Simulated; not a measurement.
# Sb3Rh: the cost of one run

Program: an electronic-structure code. Level of theory: DFT PBE, scalar-relativistic, plane waves, PAW. These are calculated values, not measurements.

### 1 The system as given

The structure is cubic, space group Im-3 (No. 204). The conventional cell has a = 9.232 Å, b = 9.232 Å, c = 9.232 Å, α = 90.00°, β = 90.00°, γ = 90.00°. Around Sb (site symmetry m) lie 2 Rh at 2.62 Å and 2 Sb at 2.80 to 2.92 Å. Rh (site symmetry -3) is surrounded by 6 Sb at 2.62 Å.

Structure file:

```
CELL_PARAMETERS angstrom
-4.61610 4.61610 4.61610
4.61610 -4.61610 4.61610
4.61610 4.61610 -4.61610
ATOMIC_POSITIONS crystal
Sb 0.49370 0.15170 0.34200
Sb 0.80970 0.15170 0.65800
Sb 0.50630 0.84830 0.65800
Sb 0.19030 0.84830 0.34200
Sb 0.34200 0.49370 0.15170
Sb 0.65800 0.80970 0.15170
Sb 0.65800 0.50630 0.84830
Sb 0.34200 0.19030 0.84830
Sb 0.15170 0.34200 0.49370
Sb 0.15170 0.65800 0.80970
Sb 0.84830 0.65800 0.50630
Sb 0.84830 0.34200 0.19030
Rh 0.50000 0.50000 0.50000
Rh 0.00000 0.00000 0.50000
Rh 0.50000 0.00000 0.00000
Rh 0.00000 0.50000 0.00000
```

(A quick probe on a coarse mesh, which set the mesh and smearing, is not shown.)

### 3 Coarse relaxation

The input, input.yaml:

```yaml
crystal:
  lattice:
    - [-4.6161, 4.6161, 4.6161]
    - [4.6161, -4.6161, 4.6161]
    - [4.6161, 4.6161, -4.6161]
  atoms:
    - { symbol: Sb, position: [0.4937, 0.1517, 0.342] }
    - { symbol: Sb, position: [0.8097, 0.1517, 0.658] }
    - { symbol: Sb, position: [0.5063, 0.8483, 0.658] }
    - { symbol: Sb, position: [0.1903, 0.8483, 0.342] }
    - { symbol: Sb, position: [0.342, 0.4937, 0.1517] }
    - { symbol: Sb, position: [0.658, 0.8097, 0.1517] }
    - { symbol: Sb, position: [0.658, 0.5063, 0.8483] }
    - { symbol: Sb, position: [0.342, 0.1903, 0.8483] }
    - { symbol: Sb, position: [0.1517, 0.342, 0.4937] }
    - { symbol: Sb, position: [0.1517, 0.658, 0.8097] }
    - { symbol: Sb, position: [0.8483, 0.658, 0.5063] }
    - { symbol: Sb, position: [0.8483, 0.342, 0.1903] }
    - { symbol: Rh, position: [0.5, 0.5, 0.5] }
    - { symbol: Rh, position: [0.0, 0.0, 0.5] }
    - { symbol: Rh, position: [0.5, 0.0, 0.0] }
    - { symbol: Rh, position: [0.0, 0.5, 0.0] }
basis:
  ecutwfc: 420
kpoints:
  mp_grid: { grid: [4, 4, 4] }
hamiltonian:
  xc: pbe
scf:
  occupations: { method: gaussian, width: 0.1 }
  lower_state_search: "off"
output:
  forces: true
  stress: true
  eigenvalues: true
relax:
  adjacent_minimum: "off"
  f_tol: 0.04
  max_steps: 70
  cell: { stress_tol: 0.4 }
```

Launch:

```sh
$ dft run input.yaml --threads 1 --pin off --max-ram 2560MiB --backend cpu --events-out ev --progress --plain --runs-dir out
```

**Question.** How long does this run take on 1 thread of Intel Xeon 6975P-C (Granite Rapids), shared host, and how much memory does it need?

About 2 min, with a peak of 0.97 GiB.
